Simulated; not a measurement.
**Al5Ni3Pd2: rattling a relaxed structure**

The cell was found from a structure generator's guess, not taken from experiment.

Theory: DFT PBE, scalar-relativistic, plane waves, PAW. Settings: cutoff 420 eV, Γ-centred mesh 14×14×4 on the computed 10-atom cell, Gaussian smearing of 0.10 eV; no spin polarisation.

The cell below (10 atoms, space group P4/mmm (No. 123)) is relaxed within its symmetry.

```
Al Ni Pd
1.0
     2.94418    0.00000    0.00000
     0.00000    2.94418    0.00000
     0.00000    0.00000   15.11057
Al Ni Pd
5 3 2
Direct
  0.00000 0.00000 0.78097
  0.00000 0.00000 0.00000
  0.00000 0.00000 0.21903
  0.00000 0.00000 0.40611
  0.00000 0.00000 0.59389
  0.50000 0.50000 0.31257
  0.50000 0.50000 0.50000
  0.50000 0.50000 0.68743
  0.50000 0.50000 0.89059
  0.50000 0.50000 0.10941
```

For the test it was strained at random (σ = 1.5 % a component), the atoms were moved at random (σ = 0.05 Å), and all was relaxed again on a coarse 8×8×2 mesh (in the run’s order of axes) with 0.20 eV smearing, with no symmetry imposed.

Trial moments died out on the coarse mesh, so the last step has no spin; another magnetic start might hold.

Problem. What happens?

Solution. It returns, within 1 meV/atom of the unmoved cell on that mesh and with the same symmetry when read at 0.1 Å. So it is stable against the distortions that fit this cell and that this random move excites. Modes that don't fit the cell aren't tested.

Wall time of the runs with 10 atoms in the input, where recorded: PBE single point (2 runs), 8.7 to 19 s each; PBE cell relaxation (2 runs), 1.9 to 3.7 min each. They ran on 4 threads of Intel Xeon at 2.5 GHz (Skylake/Cascade Lake). Launch command: `dft run input.yaml --threads 4 --pin off --max-ram 8192MiB --backend cpu --events-out ev --progress --plain --runs-dir out`. This isn't a like-for-like benchmark. The hosts were shared, and the program was a development build.
